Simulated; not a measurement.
# SrAsAu: settings compared

input.yaml:

```yaml
crystal:
  lattice:
    - [4.463379, 0.0, 0.0]
    - [-2.23169, 3.865401, 0.0]
    - [0.0, 0.0, 8.170872]
  atoms:
    - { symbol: Sr, position: [0.0, 0.0, 0.0] }
    - { symbol: Sr, position: [0.0, 0.0, 0.5] }
    - { symbol: Au, position: [0.3333, 0.6667, 0.75] }
    - { symbol: Au, position: [0.6666, 0.3333, 0.25] }
    - { symbol: As, position: [0.3333, 0.6667, 0.25] }
    - { symbol: As, position: [0.6666, 0.3333, 0.75] }
  symmetry: { tolerance: 0.0003 }
kpoints:
  mp_grid: { grid: [5, 5, 3], shift: [0, 0, 0] }
magnetization:
  spin_polarized: false
scf:
  occupations: { method: fermi_dirac, width: 0.0485 }
hamiltonian:
  pseudopotentials: { kind: paw }
  xc: r2scan
basis:
  ecutwfc: 500
output:
  forces: true
  stress: true
  eigenvalues: true
  write_density: true
  write_potential: true
  elf: true
  volumetric_format: npy
```

Launch command:

```bash
dft run input.yaml --threads 1 --pin off --max-ram 2560MiB --backend cpu --events-out ev --progress --plain --runs-dir out
```

Origin of the cell: a known structure type with other elements, at an estimated volume, so it need not be a known compound.

Output of this run (shortened):

```
Warning: the atoms were moved onto the symmetric positions of the space group found under crystal.symmetry.tolerance 3.0e-4 (fractional; no operation is sought that the atoms, as they stand i […]
Pseudopotentials: kind: paw
Pseudopotential: Sr, paw, valence charge 10, recommended cutoff 500 eV (meta_gga), Sr.paw
Pseudopotential: Au, paw, valence charge 19, recommended cutoff 500 eV (meta_gga), Au.paw
Pseudopotential: As, paw, valence charge 15, recommended cutoff 500 eV (meta_gga), As.paw
Functional definition: r2SCAN
  exchange = r2scan_x(k0 = k0, k1 = k1, a1 = a1)
  correlation = r2scan_c
Crystal: 6 atoms, lattice volume = 140.970 Å³
Basis set: ecut = 500 eV, 3539 PW (Γ), exchange–correlation on 144×144×240 points (64 copies of the dense FFT grid, shifted against one another)
Bands: 53, of which v1, the nominal top of the filled ones, is band 44 counted from 1 (43 counted from 0)
[… 12 lines left out …]
Initial density: superposition of atomic densities (neutral atoms: chi_scale 0, normalization atom), corrected by the library's trained network
Functional: x = r2scan, c = r2scan; τ floored in thin density (d = 2e-4 eV/Å³)
SCF iter   1: F=—  HF=-43172.576954 eV  Δρ=9.30e-3  dr2=1.98e-1  dr2_τ=5.15e-2  defer=3
SCF iter   2: F=—  HF=-43172.668653 eV  Δρ=3.14e-3  dr2=1.63e-2  dr2_τ=6.29e-3  defer=23
SCF iter   3: F=—  HF=-43172.669278 eV  Δρ=1.70e-3  dr2=4.96e-3  dr2_τ=2.21e-4  defer=23
SCF iter   4: F=—  HF=-43172.669153 eV  Δρ=3.13e-4  dr2=9.81e-5  dr2_τ=6.66e-6  defer=23
SCF iter   5: F=—  HF=-43172.669083 eV  Δρ=9.44e-5  dr2=1.56e-5  dr2_τ=1.65e-6  defer=23
SCF iter   6: F=—  HF=-43172.669072 eV  Δρ=2.56e-5  dr2=1.02e-6  dr2_τ=8.13e-8  defer=23
SCF iter   7: F=-43172.669072 eV  HF=-43172.669072 eV  Δρ=7.28e-6  dr2=9.85e-8  dr2_τ=1.03e-8
SCF 1 converged in 7 iterations: F = -43172.669072 eV  dr2 = 9.85e-8
SCF converged after 7 iterations
Free energy (F): -43172.669072 eV
Harris-Foulkes:  -43172.669072 eV  (|F-HF|=1.20e-8)
Internal energy: -43172.668439 eV  (E = F + TS)
E sigma→0 (E₀):  -43172.668756 eV
Entropy (-TS):   -0.000633 eV (-0.106 meV/atom)
Fermi energy:    12.504986 eV
--- Per-component energies (eV) ---
  E_band       = -1322.131094
  E_kinetic    = 1914.818534
  E_local      = -9982.757921  (includes V_loc(G=0)·N_el)
  E_nonlocal   = -789.855216
  E_hartree    = 4502.492357
  E_xc         = -916.684211
  E_vxc        = -1146.083292  (∫ρ·V_xc dr)
  E_paw        = -28588.691312  (= ΣΔE_a)
  E_vpaw       = -394.151577  (= ΣTr[D̂ρ^β])
  E_aug_tail   = 0.001497  (compensation charges beyond the density's cutoff)
  E_vtau       = 70.889135  (kinetic-family band-sum trace: ∫τ·v_τ [+ j·A + Jᵃ·Aᵃ] dr)
  E_ewald      = -9308.432631
  E_core_change = -3.559536  (= ΣΔE_core)
  E_smearing   = -0.000633  (= −TS)
  Σ components = -43172.669072   (vs F -43172.669072, Δ=0.00e0)
--- Forces (eV/Å), atoms counted from 1 ---
  atom   1  Sr     0.000000     0.000000     0.000000
  atom   2  Sr     0.000000     0.000000     0.000000
  atom   3  Au    -0.000000     0.000000     0.000000
  atom   4  Au     0.000000     0.000000    -0.000000
  atom   5  As     0.000000     0.000000     0.000000
  atom   6  As    -0.000000     0.000000    -0.000000
  max |Σ_I F_I| component: 4.63e-18 eV/Å
--- Stress (GPa, compression-positive) ---
        2.747088      -0.000000       0.000000
       -0.000000       2.747088       0.000000
        0.000000       0.000000       4.083066
  P = ⅓ Tr σ = 3.1924 GPa (31.924 kbar)
```

The same input was run again with these changes:

1. `kpoints.mp_grid.shift` [0, 0, 0] → [0.5, 0.5, 0.5]
2. `hamiltonian.xc` r2scan → pbe; `scf.lower_state_search` default → standard; `basis.ecutwfc` 500 → "400 eV"
3. `basis.ecutwfc` 500 → "550 eV"; `scf.lower_state_search` default → light
4. `basis.ecutwfc` 500 → "500 eV"; `scf.mixing.algorithm` default → msr1; `scf.mixing.beta` default → 0.5

```csv
run,end,SCF iterations,P (GPa),max force component (eV/Å),moment (μB),ΔE(σ→0) (meV/atom)
base,converged,7,3.19,0.000,–,0
1,converged,8,3.02,0.029,–,-7.73
2,converged,7,4.65,0.000,–,–
3,converged,7,3.19,0.000,–,-0.50
4,converged,7,3.19,0.000,–,0.00
```

Energies are compared only where functional, datasets, charge and starting cell are the same.

Caveats of the base run: no spin-orbit coupling, though heavy elements are present.

Run 1: the k mesh keeps only part of the crystal's symmetry.
Run 2: the cutoff lies below the datasets' advice.

The base run ran for 15 s on 1 thread of Arm Neoverse V1 (shared host), peak memory 0.75 GiB, from the program's own first density.
